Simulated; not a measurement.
InCl: frozen-core PAW against all-electron methods

```yaml
crystal:
  lattice:
    - [5.44100, 0.00000, 0.00000]
    - [-2.72050, 4.71205, 0.00000]
    - [0.00000, 0.00000, 6.42105]
  atoms:
    - { symbol: In, position: [0.33333, 0.66667, 0.93865] }
    - { symbol: In, position: [0.66667, 0.33333, 0.43865] }
    - { symbol: Cl, position: [0.33333, 0.66667, 0.43735] }
    - { symbol: Cl, position: [0.66667, 0.33333, 0.93735] }
```

Atom numbers follow the list: In1, In2, Cl3, Cl4.

The cell was built from the wurtzite type and relaxed in the same program, and has space group P6_3mc; it needn't be a known or the stable phase.

No spin–orbit coupling, which matters for the heavy atoms here.

Levels of theory: DFT, PBE, PAW with the program's default frozen-core files, scalar-relativistic; DFT, PBE, all-electron PAW with datasets made for the crystal, scalar-relativistic; DFT, PBE, all-electron LAPW, scalar-relativistic.

For PAW: a Γ-centred 9×9×5 k mesh, Fermi–Dirac smearing of 0.08 eV, cutoff 420 eV, no spin polarisation. The crystal-made all-electron datasets (AE datasets) take a cutoff of 240 eV at this cell. LAPW targets a basis error of 0.5 meV/atom. The runs share mesh, smearing and spin set-up. Plane-wave (PAW) pressures include the program's estimate of the Pulay term.

Stress and pressure are positive in compression.

Spin–orbit coupling is left out, which moves gradients at and beside heavy atoms by some per cent and at worst by a factor of two.

Levels count from the top of the valence band.

```tsv
quantity	PAW	AE datasets	LAPW
pressure (GPa)	0.03	0.03	0.03
band gap (eV)	2.554	2.554	2.554
highest filled level at M (eV)	-0.864	-0.864	-0.864
lowest empty level at M (eV)	2.963	2.963	2.963
highest filled level at L (eV)	-0.208	-0.208	-0.208
lowest empty level at L (eV)	2.554	2.554	2.554
field gradient Vzz at In1 (10²¹ V/m²)	-0.63	-0.64	–
field gradient Vzz at Cl3 (10²¹ V/m²)	0.19	0.19	–
```

PAW's pressure differs from the LAPW value by about 0.01 GPa or less.

Timing: 3 timed runs behind this (inputs of 4 atoms) needed 39 to 85 s of wall time each, on one thread (processor not recorded). The program was a development build.
